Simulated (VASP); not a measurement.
NbSiO4:

```
Nb Si O
1.0
     3.29193   -3.24443    0.02316
     3.31177    3.26395    0.07385
     0.08384    0.04311    5.60118
Nb Si O
2 2 8
Direct
  0.50628 0.49491 0.28437
  0.47491 0.47223 0.71150
  0.98616 0.01679 0.97324
  0.96754 0.02751 0.50239
  0.19154 0.15268 0.24208
  0.19136 0.22504 0.77607
  0.81665 0.80347 0.24717
  0.79500 0.83595 0.78575
  0.25573 0.69317 0.98729
  0.26117 0.73340 0.47771
  0.73986 0.26177 0.00733
  0.70524 0.22353 0.49588
```

The cell was built by a generator and needn't be a form met in nature.

| Quantity | Value |
| --- | --- |
| Program | VASP 6.6.1 |
| Task | relaxation of cell and atoms |
| Functional | PBE |
| Potentials or basis | VASP PAW PBE potentials, release 64 (Nb_sv, Si, O) |
| Cutoff | 520 eV |
| k mesh | 5 × 5 × 4 |
| Occupations | gaussian, width 0.15 eV |
| Spin | no spin polarisation |

At the start: pressure 12.6 GPa; volume 10.03 Å³/atom.

Problem. Where does the relaxation end?

Solution. Over 21 steps the energy falls by 430.6 meV/atom and the volume is 9.88 Å³/atom (-1.5 %); space group Cmmm (No. 65, to 0.05 Å).

Step by step:
```tsv
step	energy change (eV)	largest force (eV/Å)	pressure (GPa)	volume (Å³)
1	0.0000	10.6721	12.63	120.33
2	0.0250	10.4667	-7.33	134.49
3	-3.9990	2.0331	-12.24	126.58
4	-4.0182	2.1566	-11.80	126.27
5	-4.0269	2.2857	-11.23	125.93
6	-4.6885	2.1816	9.26	115.52
7	-4.7464	1.6403	3.83	117.68
8	-5.0602	0.8556	1.33	117.98
9	-5.0605	0.8761	1.28	117.99
10	-5.1337	0.3770	-1.60	119.20
11	-5.1359	0.3764	-1.21	119.02
12	-5.1566	0.2378	0.76	118.21
13	-5.1567	0.2371	0.92	118.15
14	-5.1645	0.1644	-0.25	118.63
15	-5.1645	0.1497	-0.25	118.61
16	-5.1669	0.0580	-0.04	118.53
17	-5.1669	0.0595	-0.05	118.53
18	-5.1674	0.0352	0.09	118.47
19	-5.1674	0.0346	0.09	118.47
20	-5.1676	0.0300	-0.02	118.53
21	-5.1676	0.0242	-0.05	118.52
```

Final structure:
```yaml
crystal:
  lattice:
    - [3.23661, -3.28984, 0.00056]
    - [3.23639, 3.28996, 0.00048]
    - [-0.00018, 0.00009, 5.56537]
  atoms:
    - { symbol: Nb, position: [0.49095, 0.49505, 0.24923] }
    - { symbol: Nb, position: [0.49094, 0.49515, 0.74921] }
    - { symbol: Si, position: [0.99097, 0.99523, 0.99927] }
    - { symbol: Si, position: [0.99084, 0.99499, 0.49918] }
    - { symbol: O, position: [0.17427, 0.17829, 0.24920] }
    - { symbol: O, position: [0.17429, 0.17799, 0.74914] }
    - { symbol: O, position: [0.80754, 0.81194, 0.24917] }
    - { symbol: O, position: [0.80766, 0.81174, 0.74931] }
    - { symbol: O, position: [0.26145, 0.72467, 0.99929] }
    - { symbol: O, position: [0.26101, 0.72434, 0.49921] }
    - { symbol: O, position: [0.72109, 0.26582, 0.99924] }
    - { symbol: O, position: [0.72045, 0.26527, 0.49935] }
```

The PBE cell relaxation behind this (12 atoms in its input) took 11 min of wall time on 4 MPI ranks of Intel Xeon Platinum 8488C (Sapphire Rapids). Command: `mpirun -np 4 vasp_std > vasp.out`. The host was shared, so the time is rough.
